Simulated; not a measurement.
The elements of this relaxed trial crystal are hidden behind letters.

```
lattice vectors (Å)
   4.4052    0.0000    0.0000
   0.0000    8.8020    0.0000
   0.0000    0.0000    6.2133
fractional positions
X 0.5000 0.2496 0.4999
X 0.0000 0.5000 0.9996
X 0.5000 0.7504 0.4999
Z 0.0000 0.0000 0.0001
Q 0.0000 0.2498 0.2501
Q 0.5000 0.5000 0.7497
Q 0.0000 0.7502 0.2501
Q 0.5000 0.0000 0.7505
```

All numbers below come from DFT PBE, scalar-relativistic, plane waves, PAW. Cutoff 420 eV, Γ-centred 6×4×6 mesh (8-atom cell), Gaussian smearing of 0.02 eV, no spin polarisation.

```
Space group                              : Pmm2 (No. 25)
Conventional cell                        : a = 4.405 Å, b = 8.802 Å, c = 6.213 Å
Volume per atom                          : 30.11 Å³
Density                                  : 4.40 g/cm³
Energy over the elements                 : −0.168 eV/atom
Gap on the 6×4×6 mesh of the 8-atom cell : 0.71 eV
```

Energies are uncorrected and count from the elements' standard states at the same level.

Task: X is a p-block element of period 3, Z is a p-block element of period 4 and Q is a p-block element of period 5. Which elements are they?

Result: X = Al, Z = Ga, Q = Sb, so the formula is Al3GaSb4. Density times volume gives a mean mass of 4.40 × 30.11/1.6605 = 79.8 u per atom, and this set has 79.7 u. Al on a site of symmetry m has 4 Sb at 2.69–2.70 Å; around Ga lie 4 Sb at 2.69 Å; Sb on a site of symmetry m is surrounded by 1 Ga at 2.69 Å and 3 Al at 2.69–2.70 Å; 3 more sites not described. Other sets within the hints have nearly the same mass, so mass alone doesn't settle it; this one was computed.

Spin–orbit coupling, which can matter for Sb, is left out. Kohn–Sham gaps at this level usually fall short of measured ones. The missing spin–orbit coupling can work the other way here. A later test with randomly moved atoms came back to the same energy, though modes that don't fit the test's cell weren't probed.

Wall times with 8 atoms in the input, where recorded: PBE single point, 4 s; PBE cell relaxation, 33 s. They ran on 4 threads of Arm Neoverse V2. Launch command: `dft run input.yaml --threads 4 --pin off --max-ram 8192MiB --backend cpu --events-out ev --progress --plain --runs-dir out`. This isn't a like-for-like benchmark. The hosts were shared with other jobs. The program was a development build.
